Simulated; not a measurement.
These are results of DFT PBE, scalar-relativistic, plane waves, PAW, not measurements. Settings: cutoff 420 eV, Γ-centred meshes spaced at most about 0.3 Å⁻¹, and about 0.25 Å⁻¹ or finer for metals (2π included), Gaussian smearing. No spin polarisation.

Each guess is relaxed in cell and atoms at zero pressure, on a coarse mesh first where it starts far from rest and then on a converged one. The steps can't lower the symmetry of the start, but it can rise. Energies are static (0 K, no zero-point motion).

Two unrelaxed guesses for ZrTi3Ge8:

A.

```
Zr Ti Ge
1.0
     2.60943   -4.45833    0.00000
     2.60943    4.45833    0.00000
     0.00000    0.00000    9.19680
Zr Ti Ge
1 3 8
Direct
  0.00000 0.00000 0.00000
  0.50000 0.50000 0.50000
  0.00000 0.50000 0.25000
  0.50000 0.00000 0.75000
  0.00000 0.00000 0.66700
  0.50000 0.50000 0.16700
  0.00000 0.00000 0.33300
  0.50000 0.50000 0.83300
  0.00000 0.50000 0.58300
  0.50000 0.00000 0.08300
  0.00000 0.50000 0.91700
  0.50000 0.00000 0.41700
```

B.

```
Zr Ti Ge
1.0
     7.52813    0.00000    0.00000
     0.00000    1.89640    7.49440
     0.00000   -1.89640    7.49440
Zr Ti Ge
1 3 8
Direct
  0.50000 0.89400 0.89400
  0.25000 0.10600 0.10600
  0.75000 0.10600 0.10600
  0.00000 0.89400 0.89400
  0.25000 0.75000 0.75000
  0.75000 0.75000 0.75000
  0.00000 0.25000 0.25000
  0.50000 0.25000 0.25000
  0.25000 0.44100 0.44100
  0.75000 0.44100 0.44100
  0.00000 0.55900 0.55900
  0.50000 0.55900 0.55900
```

Problem. Which guess leads to the lower structure, and by how much?

Solution. B ends lower, by 14 meV/atom. A: C222 at 17.8 Å³/atom → C222 at 16.7 Å³/atom; B: Amm2 at 17.8 Å³/atom → Amm2 at 16.9 Å³/atom. Counting Ge atoms around Ti and Zr (those within 1.25 times the shortest such distance or 1.15 times the sum of covalent radii, 1.27 where that leaves under three; a plus sign parts nearer from farther groups; a slash parts the counts of unlike sites), the end of A has Zr 4+6, Ti 10 and the end of B has Zr 10, Ti 10/8+2. The end of B holds Ge–Ge nets (shortest 2.57 Å); in the end of A the shortest Ge–Ge distance is 2.68 Å, near bonding range too. End of A. Conventional cell: a = 5.119 Å, b = 8.956 Å, c = 8.763 Å. Around Zr lie 4 Ge at 2.69 Å, 6 Ge at 2.95–2.97 Å and 4 Ti at 3.39 Å; Ti on a site of symmetry 222 has 4 Ge at 2.67 Å, 6 Ge at 2.87–2.93 Å and 4 Ti at 3.38 Å; around Ge on its first site lie 2 Ge at 2.68 Å, 2 Ti at 2.69 Å, 3 Ge at 2.86–2.94 Å, 2 Ti at 2.93 Å, 1 Zr at 2.95 Å and 4 Ge at 3.35–3.38 Å; 4 more sites not described. End of B. Conventional cell: a = 7.475 Å, b = 3.735 Å, c = 14.560 Å. Zr is surrounded by 8 Ge at 2.77–2.88 Å, 2 Ge at 3.07 Å, 4 Ti at 3.57–3.74 Å and 2 Zr at 3.74 Å; around Ti on a site of symmetry m lie 8 Ge at 2.69–2.82 Å, 2 Ge at 3.03 Å and 1 Zr at 3.57 Å; Ge on a site of symmetry m is surrounded by 4 Ge at 2.63–2.65 Å, 3 Ti at 2.79–2.81 Å, 1 Zr at 2.87 Å and 4 Ge at 3.21–3.38 Å; 6 more sites not described.

Shaken at random and relaxed again, the end of A came back. Shaken at random and relaxed again, the end of B came back. For metals, differences of a few meV/atom aren't resolved.
